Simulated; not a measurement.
Level of theory: DFT PBE, scalar-relativistic, plane waves, PAW. Settings: cutoff 420 eV, Γ-centred meshes spaced at most about 0.3 Å⁻¹, and about 0.25 Å⁻¹ or finer for metals (2π included), Gaussian smearing. No spin polarisation.

These are static total energies at zero pressure.

Two forms of InGaSeS4 were relaxed alike.

A. Space group P3m1 (No. 156), trigonal, a = 3.807 Å, c = 15.904 Å. In is surrounded by 3 S at 2.54 Å and 3 S at 2.75 Å; Ga has 1 S at 2.22 Å and 3 Se at 2.48 Å; Se has 3 Ga at 2.48 Å; around S on its first site lies 1 S at 1.90 Å; S on its second site is surrounded by 1 S at 1.90 Å; 2 more sites not described.

B. Space group Pm (No. 6), monoclinic, a = 6.668 Å, b = 3.663 Å, c = 7.225 Å, β = 103.1°. Around In lie 6 S at 2.56–2.76 Å; Ga has 5 S at 2.41–2.48 Å; Se has 2 S at 2.21–2.34 Å; S on its first site is surrounded by 2 Ga at 2.48 Å and 1 In at 2.56 Å; around S on its second site lie 1 Se at 2.34 Å, 1 Ga at 2.41 Å and 2 In at 2.76 Å; 2 more sites not described.

Question: Which is lower in energy, and by how much?

Answer: A is lower, by 65 meV/atom. A has space group P3m1 (No. 156), 28.5 Å³/atom and no gap on its mesh; B has space group Pm (No. 6), 24.6 Å³/atom and no gap. Counting S or Se atoms around Ga and In (for each partner element, those within 1.25 times its shortest distance or 1.15 times the sum of covalent radii, where it is the nearest in units of that sum or under 1.3), A has In 6, Ga 4 and B has In 6, Ga 5. A holds S–S pairs (shortest 1.90 Å); in B the shortest S–S distance is 3.28 Å. Both come from invented guesses. The lowest form computed isn't among them: it has space group P1 (No. 1), 28.9 Å³/atom and lies 106 meV/atom below the best shown.

Weakly bound directions are ill-defined at this level, which has no dispersion term (P3m1), and this can change margins and order among such cells. Cells relaxed within their symmetry can be saddle points. Some structure types and database cells were kept out of the candidates from the start, so a known form may be missing.
